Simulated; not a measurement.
# KNbO3: the cost of one run

Program: an electronic-structure code, driven from Python. Level of theory: DFT PBEsol, plane waves, PAW. These are calculated values, not measurements.

### Step 1. The system

It takes space group P4mm (No. 99, tetragonal). Conventional cell: a = 3.996 Å, b = 3.996 Å, c = 4.063 Å, α = 90.00°, β = 90.00°, γ = 90.00°. Around K (site symmetry 4mm) lie 12 O at 2.79 to 2.91 Å. Around Nb (site symmetry 4mm) lie 6 O at 1.85 to 2.21 Å. Around O (site symmetry 4mm) lie 2 Nb at 1.85 to 2.21 Å. O (site symmetry 2mm) has 2 Nb at 2.00 Å and 4 K at 2.79 to 2.91 Å as nearest neighbours.

The script holds or builds the structure itself.

### Step 2. The script

The input, eos_knbo3.py:

```python
import warnings

import dft as az
import numpy as np

FUNCTIONAL = "pbesol"
SMEARING = "fixed"
CUTOFF = 450
KMESH = (4, 4, 4)

vectors0 = np.array([
    [3.996, 0.0, 0.0],
    [0.0, 3.996, 0.0],
    [0.0, 0.0, 4.063],
])
sites = [
    ("K", (0.0, 0.0, 0.018)),
    ("Nb", (0.5, 0.5, 0.5)),
    ("O", (0.5, 0.5, 0.044)),
    ("O", (0.5, 0.0, 0.54)),
    ("O", (0.0, 0.5, 0.54)),
]


def on_lattice(cell):
    crystal = az.Crystal(lattice=az.Lattice.of(cell))
    for symbol, position in sites:
        crystal = crystal.atom(symbol, position)
    return crystal

warnings.simplefilter("ignore", az.DeckWarning)

volumes, energies = [], []
for scale in np.linspace(0.88, 1.12, 7):
    cell = vectors0 * scale ** (1 / 3)
    calc = (
        on_lattice(cell).calculation()
        .functional(FUNCTIONAL)
        .pseudopotentials("paw")
        .occupations(SMEARING)
        .basis(CUTOFF)
        .kpoints(*KMESH)
    )
    summary = calc.run().report
    volumes.append(abs(np.linalg.det(cell)) / len(sites))
    energies.append(summary["free_energy_ev"] / len(sites))
    print(f"V = {volumes[-1]:8.4f} A^3/atom  F = {energies[-1]:.5f} eV/atom")

x = np.array(volumes) ** (-2 / 3)
poly = np.polynomial.Polynomial.fit(x, energies, 3).convert()
roots = poly.deriv().roots()
x0 = min((r.real for r in roots if abs(r.imag) < 1e-9 and poly.deriv(2)(r.real) > 0), key=lambda r: abs(r - x.mean()))
v0 = x0 ** -1.5
b0 = 4 / 9 * poly.deriv(2)(x0) * v0 ** (-7 / 3) * 160.21766
b1 = 4 + 2 / 3 * x0 * poly.deriv(3)(x0) / poly.deriv(2)(x0)
print(f"V0 = {v0:.4f} A^3/atom, B0 = {b0:.1f} GPa, dB/dP = {b1:.2f}")
```

### Step 3. What the engine is handed

The package turns the script's settings into the engine's input (first run):

```yaml
crystal:
  lattice:
    - [3.8293027497645773, 0.0, 0.0]
    - [0.0, 3.8293027497645773, 0.0]
    - [0.0, 0.0, 3.8935077758492183]
  atoms:
    - { symbol: K, position: [0.0, 0.0, 0.018] }
    - { symbol: Nb, position: [0.5, 0.5, 0.5] }
    - { symbol: O, position: [0.5, 0.5, 0.044] }
    - { symbol: O, position: [0.5, 0.0, 0.54] }
    - { symbol: O, position: [0.0, 0.5, 0.54] }
basis:
  ecutwfc: 450.0
kpoints:
  mp_grid:
    grid: [4, 4, 4]
hamiltonian:
  xc: pbesol
  pseudopotentials:
    kind: paw
scf:
  occupations:
    method: fixed
```

### Step 4. Launch

On the command line:

```bash
$ python eos_knbo3.py
```

Q: Estimate wall time and peak memory on 1 thread of Arm Neoverse V1, shared host.

About 19 s, with a peak of 0.4 GiB.
